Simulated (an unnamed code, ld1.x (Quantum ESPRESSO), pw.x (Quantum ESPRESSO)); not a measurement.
# Equation-of-state test of one TM potential (rhenium (Re))

- Element: Re
- Generator: ld1.x (Quantum ESPRESSO) 7.5
- Type: norm-conserving Troullier–Martins (Kleinman–Bylander form)
- Functional: PBE
- Relativity: scalar-relativistic
- Frozen core: [Xe] 4f14
- Valence charge: 7
- Reference configuration: 5d5 6s1 6p0 (charge +1)
- Partial waves: 6p (bound, empty): rc 3.05 bohr; 5d (bound): rc 1.80 bohr; 6s (bound): rc 2.45 bohr
- Local potential: the s channel
- Core correction: a·sin(br)/r model core inside 1.65 bohr

Atomic tests: cutoffs needed: 35 Ry and 40 Ry (the cutoffs (Ry, on a coarse ladder) from which the occupation-weighted sum of valence levels, in a spherical-Bessel basis at the reference potential, stays within 10 and 1 mRy of its value at 400 Ry); ghost test: no extra level below or beside the all-electron valence levels (p, d, s, f tested) (spherical-Bessel basis up to 400 Ry, 20 bohr box); largest excitation error: -168 meV (all-electron minus pseudo) for 5d4 6s0 6p0, out of 7 test configurations.

Crystal test: fcc Re in pw.x 7.5, no spin, 14³ k-points, Fermi–Dirac smearing 0.01 Ry, cutoffs 50/200 Ry. The reference is all-electron LAPW (unnamed code) with the same functional, mesh and smearing; V0 and B0 come from Birch–Murnaghan fits to the pressures at five volumes. Errors are pseudo minus all-electron; Δ is the rms difference of the E(V) curves that follow from these fits, minima aligned, over ±6 % about the mean V0. Mesh and smearing are coarse, so the numbers serve the comparison and aren't converged zero-temperature values; the lattice is a test structure that the element need not adopt.

All-electron: a0 = 3.916 Å (V0 = 15.01 Å³/atom), B0 = 359.1 GPa.

**Question.** How far does the potential miss the all-electron equation of state?

**Answer.** mean pressure error (GPa): +9.98; a0 (Å): 3.950; a0 error (%): +0.87; B0 error (%): -1.4; Δ (meV/atom): 31.1. The largest radius (3.05 bohr) exceeds half the bond length (2.62 bohr), so the spheres overlap, which is one possible source of error among others. This is a poor potential for the solid.

```tsv
V (Å³/atom)	P all-electron (GPa)	P pseudo (GPa)
14.246	21.20	33.30
14.621	10.13	21.04
14.996	0.45	10.30
15.371	-8.00	0.94
15.746	-15.36	-7.23
```

**Question.** At the middle volume, how do free energy and pressure move when the wave cutoff is lowered (ecutrho kept at four times it)?

**Answer.**

```tsv
cutoff (Ry)	shift of F (meV/atom)	shift of P (GPa)
22	+2335.2	-97.12
30	+153.6	-11.91
40	+2.2	-0.20
```

The run at the middle volume (104 k-points, 9 iterations) took about 8.9 s on one core of a shared host (Neoverse-V1, 32 threads, 247 GiB, load 15).
